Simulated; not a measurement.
The calculation used DFT PBE, scalar-relativistic, plane waves, PAW, and for the lanthanide a 4f-in-core norm-conserving potential. All cells share a 660 eV cutoff and Γ-centred k meshes spaced about 0.3 Å⁻¹ or finer (0.25 for metals, 2π included). No spin polarisation.

Relaxed structures of PrTaF2, with energies over the first row. Coordination counts F atoms around Pr and Ta (those within 1.25 times the shortest such distance or 1.15 times the sum of covalent radii, 1.27 where that leaves under three).

| # | form | sites | V (Å³/atom) | coordination | ΔE (meV/atom) |
| --- | --- | --- | --- | --- | --- |
| 1 | P4/mmm | Pr 1a; Ta 1d; F 2h | 16.8 | Pr 8, Ta 2 | 0 |
| 2 | Immm | Pr 2b; Ta 2c; F 4i | 19.6 | Pr 4, Ta 2 | 10 |

A further structure, relaxed alike:

```
CELL_PARAMETERS angstrom
3.44831 0.00000 0.00000
0.00000 3.44831 0.00000
0.00000 0.00000 5.75328
ATOMIC_POSITIONS crystal
Pr 0.50000 0.50000 0.99590
Ta 0.00000 0.00000 0.39462
F 0.50000 0.00000 0.65164
F 0.00000 0.50000 0.65164
```

Task: Where does it fall in the ranking, and at what energy?

Result: It is the lowest, 148 meV/atom below row 1, with space group P4mm (No. 99) and 17.1 Å³/atom. Counting F atoms around Pr and Ta, this cell has Pr 4, Ta 4 and row 1 has Pr 8, Ta 2. Pr has 4 F at 2.63 Å and 4 Ta at 3.35 Å; Ta is surrounded by 4 F at 2.27 Å and 4 Pr at 3.35 Å; around F lie 2 Ta at 2.27 Å, 4 F at 2.44 Å and 2 Pr at 2.63 Å.

The k mesh leaves some 4 meV/atom of noise in the energy of each metallic cell. Spin–orbit coupling, which can matter for Ta, is left out. A magnetic state wasn't ruled out in cells without spin, among them Immm. Trial moments fell under 0.15 μB along the way in P4mm and P4/mmm; another start might hold them. The further cell has imaginary phonons (to 90i cm⁻¹), so it is a saddle point at this level. A kick in its own cell came back all the same. Other cells relaxed within their symmetry can be saddle points. Some types were kept out of the candidates beforehand, so the set may lack a known form.

The lanthanide is trivalent by construction, without f bands, f moments or other valences.

Wall times, where recorded: PBE single point (6 runs, 4 atoms), 19 to 68 s each on one thread; PBE cell relaxation (3 runs, 4 atoms), 2.1 to 8.4 min each on one thread; PBE phonon run, 6.7 min on 3 threads. They ran on Intel Xeon Platinum 8259CL (Skylake/Cascade Lake). Launch command of the longest: `dft run input.yaml --threads 1 --pin off --max-ram 2816MiB --backend cpu --events-out ev --progress --plain --runs-dir out`. Each time covers all that its run computed. The hosts were shared, and the program was a development build.
